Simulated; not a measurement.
# InTe (Fm-3m): cell relaxations under several functionals in Python

A script is to give cell relaxations under several functionals; the system is InTe (Fm-3m).

Program: an electronic-structure code through its Python package. The levels of theory stand in the script. These are calculated values, not measurements.

## 1. Starting point

Symmetry: Fm-3m, No. 225, cubic system. Conventional cell: a = 6.160 Å, b = 6.160 Å, c = 6.160 Å, α = 90.00°, β = 90.00°, γ = 90.00°. In (site symmetry m-3m) is surrounded by 6 Te at 3.08 Å. Te (site symmetry m-3m) is surrounded by 6 In at 3.08 Å.

The script holds or builds the structure itself.

## 2. Script

The input, inte_lattice.py:

```python
# -*- coding: utf-8 -*-
'''How the lattice of InTe depends on the functional.'''

import dft as az
import numpy as np

def edges_and_angles(cell):
    cell = np.asarray(cell)
    a, b, c = np.linalg.norm(cell, axis=1)
    cosines = cell[1] @ cell[2] / (b * c), cell[0] @ cell[2] / (a * c), cell[0] @ cell[1] / (a * b)
    return (a, b, c, *np.degrees(np.arccos(cosines)))

crystal = (
    az.Lattice.of((0.0, 3.08, 3.08), (3.08, 0.0, 3.08), (3.08, 3.08, 0.0))
    .atom('In', (0.0, 0.0, 0.0))
    .atom('Te', (0.5, 0.5, 0.5))
)

job = crystal.calculation()
job = job.scf(tolerance=1e-08)
job = job.occupations('gaussian', width=0.1).kpoints(spacing=0.22)
job = job.relax(cell=True, max_steps=40)

levels = [('blyp', 'd3bj'), ('lda', 'none'), ('pbesol', 'd3bj')]
print('level            a       b       c    alpha   beta  gamma  V/atom  steps')
for name, dispersion in levels:
    seen = []
    run = job.functional(name, dispersion=dispersion).session().plan()
    outcome = run.execute(on_event=lambda e: seen.append(e) if e['event'] == 'relax_step' else None)
    cell = outcome.lattice.cell_ang
    label = name if dispersion == 'none' else f'{name}+{dispersion}'
    print('{:13s} {:7.4f} {:7.4f} {:7.4f} {:6.2f} {:6.2f} {:6.2f}'.format(label, *edges_and_angles(cell)), f'{abs(np.linalg.det(cell)) / len(outcome.lattice.sites):7.3f} {len(seen):5d}')
```

## 3. What the engine is handed

The package turns the script's settings into the engine's input (first run):

```yaml
crystal:
  lattice:
    - [0.0, 3.08, 3.08]
    - [3.08, 0.0, 3.08]
    - [3.08, 3.08, 0.0]
  atoms:
    - { symbol: In, position: [0.0, 0.0, 0.0] }
    - { symbol: Te, position: [0.5, 0.5, 0.5] }
kpoints:
  mp_grid:
    kspacing: 0.22
hamiltonian:
  xc: blyp
  dispersion: d3bj
scf:
  convergence:
    dr2_threshold: 1.0e-08
  occupations:
    method: gaussian
    width: 0.1
relax:
  max_steps: 40
  cell: {}
```

## 4. Launch

On the command line:

```
> python inte_lattice.py
```

Log:

```text
level            a       b       c    alpha   beta  gamma  V/atom  steps
DeckWarning: basis.ecutwfc = 420 eV, auto-derived from the records' recommended cutoffs: set by In (normal level)
DeckWarning: relax.cell: scf.convergence.dr2_threshold = 1e-8 eV is looser than the 2e-10 eV advised for a relaxation that steers and ends on the stress (1e-10 eV for each atom of the cell: 2). What an SCF threshold leaves in a stress goes as its square root, [...]
blyp+d3bj      4.4050  4.4050  4.4050  60.00  60.00  60.00  30.220     4
lda            4.3164  4.3164  4.3164  60.00  60.00  60.00  28.432     4
pbesol+d3bj    4.2946  4.2946  4.2946  60.00  60.00  60.00  28.005     5
```

(Warnings from the package without file and line, shortened.)

Run time: 24 s. Hardware: 1 thread of Arm Neoverse V1, shared host; peak memory 0.45 GiB.

## 5. What changed from run to run

The engine's inputs for the other runs:

Run 2, against run 1:

```diff
@@ -13,2 +13,2 @@
-  xc: blyp
-  dispersion: d3bj
+  xc: lda
+  dispersion: none
```

Run 3, against run 1:

```diff
@@ -13 +13 @@
-  xc: blyp
+  xc: pbesol
```

## 6. The runs side by side

One row for each of the 3 runs:

```
run  functional  dispersion  energy (eV/atom)  final volume (Å³/atom)  pressure (GPa)  SCF cycles in all  CPU time (s)
  1        blyp        d3bj        -6306.6843                   30.22           -0.03                 22           7.4
  2         lda        none        -6142.4704                   28.43           -0.04                 21           6.8
  3      pbesol        d3bj        -6214.1470                   28.00            0.00                 26           8.7
```

Energies are free energies F = E - TS of the smeared occupations. Totals hang on method, basis and potentials, so only like runs compare.

## 7. How the relaxation of run 1 went

Relaxation path:

```csv
step,E - E(step 1) (eV/cell),largest force component (eV/Å),pressure (GPa),volume (Å³)
1,0.0000,0.0000,1.55,58.44
2,-0.0077,0.0000,-0.46,61.06
3,-0.0088,0.0000,-0.03,60.44
4,-0.0091,0.0000,-0.03,60.44
```

Step 1 is the start. Step 4 repeats the geometry before it on a plane-wave basis chosen anew for that cell, so its energy need not be comparable with the rows above.

Lengths and angles in the start's conventional setting:

|  | before | after | change |
| --- | --- | --- | --- |
| a (Å) | 6.160 | 6.230 | +1.1 % |
| b (Å) | 6.160 | 6.230 | +1.1 % |
| c (Å) | 6.160 | 6.230 | +1.1 % |
| volume (Å³/atom) | 29.22 | 30.22 | +3.4 % |
| shortest distance (Å) | 3.080 | 3.115 | +1.1 % |
| space group (0.01 Å) | Fm-3m | Fm-3m | same |

The run keeps the 48 symmetry operations of the start, so it could not have lowered the symmetry.

## 8. Path of the relaxation of run 3

Step by step:

| step | energy from step 1 (eV/cell) | largest force component (eV/Å) | pressure (GPa) | volume (Å³) |
| --- | --- | --- | --- | --- |
| 1 | 0.0000 | 0.0000 | -2.10 | 58.44 |
| 2 | -0.0142 | 0.0000 | 1.02 | 55.01 |
| 3 | -0.0171 | 0.0000 | -0.08 | 56.09 |
| 4 | -0.0171 | 0.0000 | 0.00 | 56.01 |
| 5 | -0.0166 | 0.0000 | 0.00 | 56.01 |

Step 1 is the start. Step 5 repeats the geometry before it on a plane-wave basis chosen anew for that cell, so its energy need not be comparable with the rows above.

Lengths and angles in the start's conventional setting:

|  | before | after | change |
| --- | --- | --- | --- |
| a (Å) | 6.160 | 6.074 | -1.4 % |
| b (Å) | 6.160 | 6.074 | -1.4 % |
| c (Å) | 6.160 | 6.074 | -1.4 % |
| volume (Å³/atom) | 29.22 | 28.00 | -4.2 % |
| shortest distance (Å) | 3.080 | 3.037 | -1.4 % |
| space group (0.01 Å) | Fm-3m | Fm-3m | same |

Forces and stress were held to the start's 48 operations: a distortion of lower symmetry was not tested.

## 9. Results

```
      quantity                                             value
 runs compared                                                 3
relaxed volume  28.00 (pbesol d3bj) to 30.22 Å³/atom (blyp d3bj)
```

From smallest to largest: PBEsol+D3BJ (28.00 Å³ an atom, -4.2 % against the start), LDA (28.43 Å³ an atom, -2.7 % against the start) and BLYP+D3BJ (30.22 Å³ an atom, +3.4 % against the start). The spread is 7.9 % in volume. In run 1, over 2 moves the cell grew by 3.4 % in volume, and the space group stayed Fm-3m. In run 3, over 3 moves the cell shrank by 4.2 % in volume, and the space group stayed Fm-3m. Caveats:
- Forces vanish by symmetry, so the ions can't move, and the end may be a saddle.
- BLYP and dispersion corrections can be off by several per cent in the lattices of metals, and by several GPa in the pressure at a fixed cell.
- Edges and angles that the script prints are those of the cell as typed, here a primitive one.
